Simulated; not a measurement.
**MgAu3: from a guess to a relaxed structure**

These are results of DFT PBE, scalar-relativistic, plane waves, PAW, not measurements. Cutoff 420 eV, Gaussian smearing, Γ-centred meshes. Cell and atoms relax first on a coarse mesh and then on a finer one. In between, the cell is made exact in the group found at 0.06 Å. In metals the finer mesh still leaves noise of several meV/atom or more. The steps can't lower the symmetry of their start. No spin polarisation.

A trial structure of MgAu3 was built thus: ordered superstructure of fcc (P4/mmm, No. 123) (sublattice all; occupants of the shared sites, in ratio, Mg: 1, Au: 3). The dimensions are guesses.

```cif
data_structure
_symmetry_space_group_name_H-M 'P4/mmm'
_symmetry_Int_Tables_number 123
_cell_length_a 2.9508
_cell_length_b 2.9508
_cell_length_c 8.3462
_cell_angle_alpha 90.000
_cell_angle_beta 90.000
_cell_angle_gamma 90.000
_cell_volume 72.67
loop_
_atom_site_label
_atom_site_type_symbol
_atom_site_symmetry_multiplicity
_atom_site_Wyckoff_symbol
_atom_site_fract_x
_atom_site_fract_y
_atom_site_fract_z
_atom_site_occupancy
Mg1 Mg 1 a 0.00000 0.00000 0.00000 1
Au1 Au 2 h 0.50000 0.50000 0.75000 1
Au2 Au 1 b 0.00000 0.00000 0.50000 1
```

The zero of energy is the elements' standard structures at the same level; no fitted shifts are applied.

Question: Describe the relaxed structure.

Answer: The symmetry stays P4/mmm (No. 123). The volume per atom stays near 18.1 Å³. The shortest distance goes from 2.95 Å (Mg–Au, Au–Au and Mg–Mg) to 2.83 Å (Au–Au). The ratio c/a of the conventional cell changes by a factor of 0.57. The energy falls by about 0.10 eV/atom (the start's value is from the coarse mesh). Conventional cell: a = 3.550 Å, c = 5.755 Å. Mg has 10 Au at 2.88 Å and 4 Mg at 3.55 Å; Au on a site of symmetry 4mm has 6 Au at 2.83–2.93 Å, 4 Mg at 2.88 Å and 4 Au at 3.55 Å; Au on a site of symmetry 4/mmm is surrounded by 2 Mg at 2.88 Å, 8 Au at 2.91 Å and 4 Au at 3.55 Å.

```cif
data_structure
_symmetry_space_group_name_H-M 'P 1'
_symmetry_Int_Tables_number 1
_cell_length_a 3.5497
_cell_length_b 3.5497
_cell_length_c 5.7551
_cell_angle_alpha 90.000
_cell_angle_beta 90.000
_cell_angle_gamma 90.000
_cell_volume 72.52
loop_
_atom_site_label
_atom_site_type_symbol
_atom_site_fract_x
_atom_site_fract_y
_atom_site_fract_z
_atom_site_occupancy
Mg1 Mg 0.00000 0.00000 0.00000 1
Au1 Au 0.50000 0.50000 0.75439 1
Au2 Au 0.00000 0.00000 0.50000 1
Au3 Au 0.50000 0.50000 0.24561 1
```

Question: Give its energy and gap.

Answer: The energy over the elements is −0.36 eV/atom. The gap on the 14×14×8 mesh of the 4-atom cell is 0 eV (a metal).

It lies below the elements, which doesn't yet make it stable against other compounds or structures.

The last run used Gaussian smearing of 0.10 eV. These runs have no spin–orbit coupling, which can matter for Au. Symmetry constrained the relaxation, so the result can be a saddle point. In all, the 4 runs took 4.1 min on 1 thread of Arm Neoverse V1 (shared host).
